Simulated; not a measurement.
# AcBr3: the cost of one run

All numbers below are computed with an electronic-structure code (DFT PBEsol, scalar-relativistic, plane waves, PAW).

7 further runs of the same task are left out: 7 set aside as unsound or not needed.

## (1) Starting point

The cell holds 15 atoms (Ac4Br11): a = 8.054 Å, b = 8.054 Å, c = 9.290 Å, α = 90.00°, β = 90.00°, γ = 120.00°.

The empty site lies at (1.89, 2.09, 1.16) Å, and Br5 starts at (2.13, 4.89, 3.48) Å.

Structure file:

```xyz
15
Lattice="8.0536 0.0000 0.0000 -4.0268 6.9746 0.0000 0.0000 0.0000 9.2903" Properties=species:S:1:pos:R:3 pbc="T T T"
Ac    0.0000    4.6497    1.1613
Ac    4.0268    2.3249    3.4839
Br    5.2993    0.5967    1.1613
Br    4.8872    4.2910    1.1613
Br    2.1329    4.8877    3.4839
Br   -1.2725    6.3779    3.4839
Br   -0.8604    2.6836    3.4839
Ac    0.0000    4.6497    5.8065
Ac    4.0268    2.3249    8.1291
Br    1.8939    2.0869    5.8065
Br    5.2993    0.5967    5.8065
Br    4.8872    4.2910    5.8065
Br    2.1329    4.8877    8.1291
Br   -1.2725    6.3779    8.1291
Br   -0.8604    2.6836    8.1291
```

It repeats 1×1×2 times the cell relaxed before (32.615 Å³/atom at -0.02 GPa).

## (2) The supercell without the vacancy, for reference

Contents of input.yaml:

```yaml
crystal:
  lattice:
    - [8.0535859855, 0.0, 0.0]
    - [-4.0267929927, 6.974610055, 0.0]
    - [0.0, 0.0, 9.2903449308]
  atoms:
    - { symbol: Ac, position: [0.3333333333, 0.6666666667, 0.125] }
    - { symbol: Ac, position: [0.6666666667, 0.3333333333, 0.375] }
    - { symbol: Br, position: [0.3847702901, 0.2992156511, 0.125] }
    - { symbol: Br, position: [0.7007843489, 0.0855546391, 0.125] }
    - { symbol: Br, position: [0.9144453609, 0.6152297099, 0.125] }
    - { symbol: Br, position: [0.6152297099, 0.7007843489, 0.375] }
    - { symbol: Br, position: [0.2992156511, 0.9144453609, 0.375] }
    - { symbol: Br, position: [0.0855546391, 0.3847702901, 0.375] }
    - { symbol: Ac, position: [0.3333333333, 0.6666666667, 0.625] }
    - { symbol: Ac, position: [0.6666666667, 0.3333333333, 0.875] }
    - { symbol: Br, position: [0.3847702901, 0.2992156511, 0.625] }
    - { symbol: Br, position: [0.7007843489, 0.0855546391, 0.625] }
    - { symbol: Br, position: [0.9144453609, 0.6152297099, 0.625] }
    - { symbol: Br, position: [0.6152297099, 0.7007843489, 0.875] }
    - { symbol: Br, position: [0.2992156511, 0.9144453609, 0.875] }
    - { symbol: Br, position: [0.0855546391, 0.3847702901, 0.875] }
basis:
  ecutwfc: 600
  ecutrho_ratio: 5
kpoints:
  mp_grid: { grid: [2, 2, 2] }
hamiltonian:
  xc: pbesol
scf:
  occupations: { method: gaussian, width: 0.05 }
output:
  forces: true
  stress: true
  eigenvalues: true
```

Run with:

```
$ dft run input.yaml --threads 8 --pin off --max-ram 12288MiB --backend cpu --events-out ev --progress --plain --runs-dir out
```

What time and memory should one allow on 8 threads of Arm Neoverse V2, shared host?

About 4.2 s, with a peak of 2.7 GiB.
